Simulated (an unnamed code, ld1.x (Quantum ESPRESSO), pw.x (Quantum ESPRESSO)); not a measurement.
B (Z = 5): does the ultrasoft potential hold in the solid?

```json
{
 "Element": "B (Z = 5)",
 "Generator": "ld1.x (Quantum ESPRESSO) 7.5",
 "Type": "ultrasoft",
 "Functional": "PBE",
 "Relativity": "scalar-relativistic",
 "Frozen core": "[He]",
 "Valence charge": "3",
 "Reference configuration": "2s2 2p1",
 "Partial waves": "2s (bound): rcut 1.30, rcutus 1.65 bohr; 2s channel at -0.15 Ry: rcut 1.30, rcutus 1.65 bohr; 2p (bound): rcut 3.20, rcutus 3.45 bohr; 2p channel at 0.3 Ry: rcut 3.20, rcutus 3.45 bohr; 3d channel at 0.15 Ry: rcut 3.20, rcutus 3.65 bohr; 3d channel at 0.45 Ry: rcut 3.20, rcutus 3.65 bohr",
 "Local potential": "all-electron potential smoothed inside 3.25 bohr (lloc = -1)",
 "Core correction": "a·sin(br)/r model core inside 0.80 bohr",
 "Augmentation charge": "PSQ, inside the norm-conserving radii"
}
```

Atomic tests: cutoffs needed: 6 Ry and 8 Ry (the cutoffs (Ry, on a coarse ladder) from which the occupation-weighted sum of valence levels, in a spherical-Bessel basis at the reference potential, stays within 10 and 1 mRy of its value at 400 Ry); ghost test: no extra level below or beside the all-electron valence levels (s, p, d, f tested) (spherical-Bessel basis up to 400 Ry, 20 bohr box); largest excitation error: +105 meV (all-electron minus pseudo) for 2s1 2p0, out of 7 test configurations.

Crystal test: fcc B in pw.x 7.5, no spin, 18³ k-points, Fermi–Dirac smearing 0.01 Ry, cutoffs 40/320 Ry. The reference is all-electron LAPW (unnamed code) with the same functional, mesh and smearing; V0 and B0 come from Birch–Murnaghan fits to the pressures at five volumes. Errors are pseudo minus all-electron; Δ is the rms difference of the E(V) curves that follow from these fits, minima aligned, over ±6 % about the mean V0. Mesh and smearing are coarse, so the numbers serve the comparison and aren't converged zero-temperature values; the lattice is a test structure that the element need not adopt.

| V (Å³/atom) | P all-electron (GPa) | P pseudo (GPa) |
| --- | --- | --- |
| 5.603 | 14.83 | -443.02 |
| 5.751 | 6.76 | -564.44 |
| 5.898 | -0.40 | -678.94 |
| 6.045 | -6.74 | -745.47 |
| 6.193 | -12.37 | -808.11 |

All-electron: a0 = 2.867 Å (V0 = 5.89 Å³/atom), B0 = 270.8 GPa.

Pseudopotential: converged, but broken (pressure over 100 GPa off). The pressure does not cross zero within the volumes sampled, so no fit is given. The largest radius (3.65 bohr) exceeds half the bond length (1.92 bohr), so the spheres overlap, which is one possible source of error among others. A pressure error of this size marks a broken potential; the numbers have no physical meaning.

At the middle volume, how do free energy and pressure move when the wave cutoff is lowered (ecutrho held at 320 Ry)?

```csv
cutoff (Ry),shift of F (meV/atom),shift of P (GPa)
18,+81.1,-0.03
24,+50.4,-6.15
32,+0.9,-0.17
```

The run at the middle volume (195 k-points, 18 iterations) took about 4.4 s on one core of a shared host (Neoverse-V2, 96 threads, 742 GiB, load 40).
